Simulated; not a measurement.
**Nb, simple cubic: geometry optimisation**

Method: DFT, LDA (PW92), plane waves (420 eV) with PAW, scalar-relativistic. The PAW files were generated under PBE, with cores re-solved for the functional.

k-point mesh 12×12×12, Fermi-Dirac smearing 0.1 eV, no spin polarisation. Cell and atoms relax.

Starting structure:

```
Nb
1.0
     2.68760    0.00000    0.00000
     0.00000    2.68760    0.00000
     0.00000    0.00000    2.68760
Nb
1
Direct
  0.00000 0.00000 0.00000
```

Task: The pressure at the start is -3.5 GPa. By how much does the volume change?

Result: From 19.41 to 18.94 Å³ per atom, -2.4 %. The final cell has a = 2.666 Å.

Task: How much energy does the relaxation gain?

Result: 5.3 meV per atom.

Time and hardware: the run behind this took 2.9 s of wall time on 2 threads of Arm Neoverse V1. The host was shared, and the program was a development build.
